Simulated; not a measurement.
Computed properties of PtCl$_{2}$

```yaml
crystal:
  lattice:
    - [0.00000, 3.13711, 3.13711]
    - [3.13711, 0.00000, 3.13711]
    - [3.13711, 3.13711, 0.00000]
  atoms:
    - { symbol: Pt, position: [0.00000, 0.00000, 0.00000] }
    - { symbol: Cl, position: [0.25000, 0.25000, 0.25000] }
    - { symbol: Cl, position: [0.75000, 0.75000, 0.75000] }
```

Atom numbers follow the list: Pt1, Cl2, Cl3.

The cell was built from the fluorite type and relaxed in the same program, and has space group Fm-3m; it needn't be a known or the stable phase.

No spin–orbit coupling, which matters for the heavy atoms here.

Methods: DFT, PBE, all-electron LAPW, scalar-relativistic; DFT, PBE, PAW with the program's default frozen-core files, scalar-relativistic.

For LAPW: a Γ-centred 13×13×13 k mesh, Fermi–Dirac smearing of 0.05 eV, basis error target 1 meV/atom, no spin polarisation. PAW takes a cutoff of 420 eV at this cell. The runs share mesh, smearing and spin set-up. Values come from LAPW unless marked.

```yaml
Band_gap: "none: bands cross the Fermi level, a metal"
Löwdin_charges_with_0.15_e_of_the_cell_spilling_out_of_the_atomic_basis_so_their_sizes_and_signs_hang_on_that_basis: Pt1 0.59, Cl2 -0.22 e
Pressure_at_this_cell: 0.02 GPa
Volume_per_atom: 138.9 bohr³
```

(1) Predict this quantity. Bader charges (from the PAW run).

(2) Give the computed value. Density of states at the Fermi level (0.2 eV bin).

Answers

(1) Pt1 +0.61, Cl2 -0.30 e.

(2) 8.91 states/eV per cell.

Cost: of two timed runs behind this (inputs of 3 atoms), the shorter needed 34 s of wall time and the longer 2 min, on one thread of AMD EPYC 7R43 (Zen 3). Launch command: `dft run input.yaml --threads 1 --pin off --max-ram 3072MiB --backend cpu --events-out ev --progress --plain --runs-dir out`. The hosts were shared, and the program was a development build.
